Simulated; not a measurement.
Structure: Sr2SO, ordered on the rocksalt lattice (R-3m) with 4 atoms a cell, at its r2SCAN minimum. It is trigonal, R-3m (No. 166); conventional cell a = 3.942 Å, c = 19.569 Å, 21.95 Å³ an atom. Around O lie 6 Sr at 2.68 Å; around S lie 6 Sr at 2.93 Å; around Sr lie 3 O at 2.68 Å and 3 S at 2.93 Å.

The questions ask for values computed with a plane-wave code on this geometry. Values at 0 K without nuclear motion; no magnetic order is allowed, and the phase may be a hypothetical one.

**Question.** Is there a gap with r2SCAN, and of what kind?

**Answer.** r2SCAN gives an indirect gap of 2.84 eV, from Γ to F; the least direct gap is 3.29 eV at F.

**Question.** What does PBE give for the gap (8×8×8 mesh)?

**Answer.** The PBE gap is indirect, 2.43 eV (Γ to F), below the direct gap of 2.87 eV at F. The gap differs by -0.41 eV from r2SCAN's.

**Question.** Estimate the gap with PBE+SOC on 8×8×8.

**Answer.** The PBE+SOC gap is indirect, 2.40 eV (Γ to F), below the direct gap of 2.86 eV at F. Spin-orbit coupling itself accounts for -0.03 eV. The gap differs by -0.44 eV from r2SCAN's.

**Question.** Estimate the gap with HSE06 on 6×6×6.

**Answer.** The HSE06 gap is indirect, 3.48 eV (Γ to F), below the direct gap of 3.98 eV at F. The gap differs by +0.64 eV from r2SCAN's.

**Question.** Estimate the gap with PBE0 on 6×6×6.

**Answer.** PBE0 gives an indirect gap of 4.19 eV, from Γ to F; the least direct gap is 4.69 eV at F. The gap differs by +1.35 eV from r2SCAN's.

**Question.** What does G0W0@PBE with 262 empty bands, a screening cutoff of 120 eV and a 4×4×4 mesh give?

**Answer.** 3.84 eV (PBE's gap over the path plus the quasiparticle shift read on the mesh). The quasiparticle gap on this mesh is 3.83 eV (Γ to F), against 2.42 eV from PBE: +1.41 eV. Renormalisation factors Z lie between 0.72 and 0.82. No extrapolation in bands, cutoff or mesh was made for G0W0.

**Question.** How do the levels compare, in gap and in cost?

**Answer.** Taking G0W0@PBE (262 empty bands, 120 eV, 4×4×4), 3.84 eV, as the yardstick (a computed one, not at the basis limit), PBE0 comes nearest, +0.35 eV off, at about 26 times r2SCAN's cost; G0W0 itself took about 16 times r2SCAN's cost. The others: HSE06 -0.36, r2SCAN -1.00, PBE -1.41 eV. The yardstick's own error is a tenth of an eV or more. r2SCAN covers 39 % of the step from PBE to HSE06, while HSE06 needs about 26 times r2SCAN's cost (on a coarser mesh). For gaps to 0.1 eV, spin-orbit coupling (up to 0.03 eV here) can be left out. All these functionals give a gap of the same kind, indirect.

Only the levels marked +SOC include spin-orbit coupling.

Cost: 8 timed runs behind this (inputs of 4 atoms) needed 17 s to 11 min of wall time each (median 79 s), on 2 threads (processor not recorded). For example: PBE band structure, 17 s; r2SCAN single point, 26 s; PBE relaxation, 48 s; r2SCAN relaxation, 1.8 min; PBE0 single point, 8.7 min; HSE06 single point, 11 min. The times give a sense of scale, and aren't a controlled comparison. The program was a development build.
